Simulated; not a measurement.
**La vacancy in LaBi, calculated**

Level of theory: PBE, no spin polarisation, scalar-relativistic; plane waves to 420 eV (PAW set soft_2), k-mesh 2×2×2 shifted by half a step.

The relaxed host crystal (Kohn–Sham gap 0.04 eV on this mesh):

```yaml
crystal:
  lattice:
    - [0.00000, 3.33167, 3.33167]
    - [3.33167, 0.00000, 3.33167]
    - [3.33167, 3.33167, 0.00000]
  atoms:
    - { symbol: La, position: [0.50000, 0.50000, 0.50000] }
    - { symbol: Bi, position: [0.00000, 0.00000, 0.00000] }
```

Supercell of 32 atoms, rows of the matrix [[-1,-1,-1],[-1,3,-1],[3,-1,-1]] times the cell vectors; La vacancy at (0.500, 0.500, 0.500) in fractions of the cell above. Atoms are relaxed at the host's cell.

Question: How does the lattice relax around the defect?

Answer: Distances from the empty La site (Å), by shell of the perfect crystal:

```
shell  perfect crystal  relaxed, charge 0
 6 Bi             3.33               3.34
```

| charge | gap of the cell on the mesh (eV) |
| --- | --- |
| 0 | 0.00 |

Formation energy of the neutral defect: 4.48 eV, taking atoms from and to the elements' standard states (no corrections for gases), so it belongs to those chemical potentials alone.

Caveats: small supercell, so energies and levels can be off by tenths of an eV; the atoms kept the symmetry of the start, so a distorted state could lie lower.

Wall time of the runs, where recorded: PBE cell relaxation (2 atoms), 2 s; PBE single point (32 atoms), 8.2 s; PBE relaxation (31 atoms), 38 s. They ran on 8 threads of Arm Neoverse V1. Launch command: `dft run input.yaml --threads 8 --pin off --max-ram 14336MiB --backend cpu --events-out ev --progress --plain --runs-dir out`. This isn't a like-for-like benchmark. The machines were shared, so the times are rough. The program was a development build.
